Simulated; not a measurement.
Ti2O3: Electric field gradients

The cell is an entry of the Crystallography Open Database (COD), ions relaxed with PBE at fixed cell.

Space group R-3c:H (No. 167); a = 5.1490, c = 13.6420 Å, γ = 120.00°.

| site | Wyckoff | site symmetry | x | y | z |
| --- | --- | --- | --- | --- | --- |
| Ti | 12c | 3. | 0.0000 | 0.0000 | 0.3461 |
| O | 18e | .2 | 0.6462 | 0.6667 | 0.9167 |

One atom of each set is listed; the run and its k-mesh use a cell of 10 atoms with edges of 5.43, 5.43, 5.43 Å.

All values are calculated (DFT, PBEsol, plane waves and PAW, scalar-relativistic, collinear spin, 420 eV cutoff, Γ-centred 9×9×9 k-points, Fermi–Dirac smearing 0.05 eV), not measured. Start moments as typed (μB): 1 on each Ti, none on the rest.

C_Q = eQV_zz/h, which is 24.18 MHz for Q = 1 b and V_zz = 10²¹ V/m²; η = (V_xx − V_yy)/V_zz.

⁴⁹Ti: I = 7/2, Q = 247.0 mb; ¹⁷O: I = 5/2, Q = -25.58 mb. Nuclear quadrupole moments: year-2017 set (Pyykkö).

```tsv
site	atoms	first shell	V_zz (10²¹ V/m²)	η	C_Q (MHz)
Ti	4	6 O at 2.02–2.08 Å	-1.73	0.00	-10.3
O	6	4 Ti at 2.02–2.08 Å	-2.67	0.08	1.65
```

An axis of threefold or higher order runs through Ti, so V_zz lies along it and η is zero.

At this cell the PBEsol pressure is -6 GPa, so with PBEsol the cell would shrink if it were relaxed. The run finds no gap above 0.1 eV (a metal, or nearly one), so the gradients can move by 10 % or more with the k-mesh. Semilocal functionals can leave a metal where correlation in the d or f shell opens a gap in the real compound, and that would change the values at and beside Ti. The start moments die out, and the run ends without spin.

The run took 27 s of wall time (95 s of CPU time) and 1 GiB at its peak, on 4 threads of Intel Xeon Platinum 8259CL CPU @ 2.50GHz (Skylake/Cascade Lake) (x86_64; 16 cores open to the job, memory cap 8.0 GiB, no GPU), a shared host with a load of 0.4 a core.
